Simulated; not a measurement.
A crystal relaxed with r2SCAN in a plane-wave code has space group P6_3/mmc (No. 194) and a = 4.661 Å, c = 8.107 Å.

```csv
atom,site,x,y,z
Sr,2a,0.0000,0.0000,0.0000
Xx,2c,0.3333,0.6667,0.2500
```

With r2SCAN the valence top lies at Γ and the conduction bottom at M, 2.30 eV higher; the smallest vertical gap, at Γ, is 2.53 eV. HSE06 gives an indirect gap of 2.63 eV, from Γ to M; the least direct gap is 2.92 eV at Γ. Meshes: r2SCAN 6×6×4, HSE06 6×6×2.

**Question.** Which element is Xx?
A. Se
B. O
C. S
D. Te

**Answer.** D. Xx is Te: SrTe in the NiAs structure. Sr is surrounded by 6 Te at 3.37 Å; Te is surrounded by 6 Sr at 3.37 Å.

All values are calculated for a non-magnetic cell, which may be hypothetical.

No spin-orbit coupling is included; it can move band edges with weight on the heavy atoms by tenths of an eV.

The meshes of the hybrids are coarse, so their gaps aren't converged to the digits shown.

Timing: 7 timed runs behind this (inputs of 4 atoms) took 9.3 s to 9.9 min of wall time each (median 29 s), on 2 threads of Intel Xeon at 2.5 GHz (Skylake/Cascade Lake). The hosts were shared, so the times are rough. The program was a development build.
